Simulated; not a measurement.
## EuF₂ in the fluorite structure

Level of theory: DFT, PBE, scalar-relativistic, collinear spin; plane waves to 420 eV with PAW datasets, 10×10×10 k-mesh, Gaussian smearing of 0.05 eV. The datasets are the program's generated set soft_2.

```
Eu F
1.0
     0.00000    2.93889    2.93889
     2.93889    0.00000    2.93889
     2.93889    2.93889    0.00000
Eu F
1 2
Cartesian
  0.0000 0.0000 0.0000
  1.4694 1.4694 1.4694
  4.4083 4.4083 4.4083
```

The start was a prototype's sites filled with these elements; the Crystallography Open Database holds the compound in this structure.

Magnetic state: ferromagnetic, site spin moments Eu 6.75 μB.

Cell and atoms are those of this level's equilibrium.

The cell has space group Fm-3m (read at 0.01 Å). In it the stress is 0.00, 0.00, 0.00, 0.00, 0.00, 0.00 GPa and the largest force component 0.000 eV/Å. Each change below starts from this cell, without further relaxation. Stress is in GPa, positive in compression, in the order xx, yy, zz, yz, xz, xy; energies are counted from the cell above and are free energies with the smearing's entropy, which match forces and stress in a metal.

What happens when atom 3 (F) is moved by 0.08 Å along z?

The energy changes by 10.2 meV per cell, and the force on it along the shift is -0.255 eV/Å (−F/u = 3.19 eV/Å²). Stress: 0.09, 0.09, 0.14, 0.00, 0.00, 0.65.
```
atom  Fx (eV/Å)     Fy      Fz
 Eu1      0.000  0.000   0.113
  F2      0.000  0.000   0.143
  F3      0.000  0.000  -0.255
```
In a harmonic crystal the energy would rise by −½F·u = ½ × 3.19 × 0.08² eV = 10.2 meV, which matches.

What happens when atom 2 (F) is moved by 0.02 Å along x?

The energy changes by 0.6 meV per cell, and the force on it along the shift is -0.063 eV/Å (−F/u = 3.17 eV/Å²). Stress: 0.01, 0.01, 0.01, -0.16, 0.00, 0.00.
```
atom  Fx (eV/Å)     Fy     Fz
 Eu1      0.028  0.000  0.000
  F2     -0.063  0.000  0.000
  F3      0.035  0.000  0.000
```

What stress follows from an engineering strain of 2 % in yy, atoms carried along?

-0.80, -2.13, -0.80, 0.00, 0.00, 0.00 GPa; the energy changes by 6.9 meV per cell.
The change of the stress over the strain gives a clamped-atom stiffness of about 107 GPa for this component, a secant value that lies under the elastic constant in tension and over it in compression, by several per cent for each per cent of strain.
In a harmonic crystal the energy would rise by V(½Cε² − σ₀ε), with σ₀ the stress of the unstrained cell, = 6.8 meV, which matches.

What stress follows from an engineering strain of -1 % in xy, atoms carried along?

0.01, 0.01, 0.01, 0.00, 0.00, 0.35 GPa; the energy changes by 0.6 meV per cell.
```tsv
atom	Fx (eV/Å)	Fy	Fz
Eu1	0.000	0.000	0.000
F2	0.000	0.000	0.026
F3	0.000	0.000	-0.026
```
The change of the stress over the strain gives a clamped-atom stiffness of about 35 GPa for this component.

All atoms and the cell are disturbed at random:
```
CELL_PARAMETERS angstrom
0.03113 2.92743 2.96304
3.01599 0.01677 2.97740
2.99321 2.91901 0.03955
ATOMIC_POSITIONS crystal
Eu 0.00768 0.99693 0.98930
F 0.19964 0.28666 0.25486
F 0.79268 0.71641 0.75584
```
Give the energy change, the stress and the forces.

144.9 meV per cell; stress -0.65, 1.42, -0.12, -1.79, 1.35, 0.26 GPa. Spin moments: Eu 6.70 μB.
| atom | Fx (eV/Å) | Fy | Fz |
| --- | --- | --- | --- |
| Eu1 | 0.139 | 0.069 | 0.015 |
| F2 | -0.515 | 0.603 | 0.016 |
| F3 | 0.376 | -0.672 | -0.031 |

All atoms and the cell are disturbed at random:
```xyz
3
Lattice="0.0537 2.9132 2.8108 2.9309 -0.0269 2.8914 2.9532 3.0161 -0.0492" Properties=species:S:1:pos:R:3 pbc="T T T"
Eu    0.0219    0.0292    0.0124
F     1.5025    1.4945    1.4006
F     4.4134    4.3787    4.2400
```
Give the energy change, the stress and the forces.

35.2 meV per cell; stress 1.61, 0.16, 2.44, 1.30, -1.08, -0.97 GPa. Spin moments: Eu 6.71 μB.
```tsv
atom	Fx (eV/Å)	Fy	Fz
Eu1	-0.066	-0.128	-0.056
F2	0.030	-0.139	-0.014
F3	0.036	0.267	0.070
```

Semilocal functionals without a Hubbard U often give a metal, as here, for f-electron compounds that are insulators. No spin–orbit coupling, a notable omission for heavy elements. The run wasn't fully tested for a lower electronic state. Site moments are of spin, integrated over atomic spheres. The relaxed cell is 4 % larger in volume than the cell of this structure in the Crystallography Open Database (16.23 Å³/atom, 1963).

The Eu spin moment of 6.75 μB fits divalent europium with a half-filled 4f shell. It barely changes in the disordered cells, as expected for a compact, nearly spherical shell that takes little part in bonding.

When one fluoride sublattice is shifted, the other fluoride is dragged along more strongly than Eu, although Eu is the nearer neighbour. This probably reflects ionic bonding: short-range Eu–F repulsion pushes the cation along, but the dipolar field of the displaced anions opposes that push, whereas it reinforces the drag on the like-charged fluoride.

The same shift along z produces an xy shear stress, because the tetrahedral fluoride site lacks inversion symmetry. Conversely, shear drives the two fluorides in opposite directions while Eu, at an inversion centre, feels no force. Letting the anions relax would therefore lower the shear stiffness below the clamped 35 GPa, while the axial value of about 107 GPa has no such correction at linear order. The single-atom shifts probe only zone-centre motion, leaving stability against cell-multiplying distortions open.

Timing: 7 timed runs behind this (inputs of 3 atoms) took 12 to 98 s of wall time each (median 20 s), on 2 threads of AMD EPYC 7R43 (Zen 3). Launch command: `dft run input.yaml --threads 2 --pin off --max-ram 2662MiB --backend cpu --events-out ev --progress --plain --runs-dir out`. The hosts were shared with other jobs. The program was a development build.
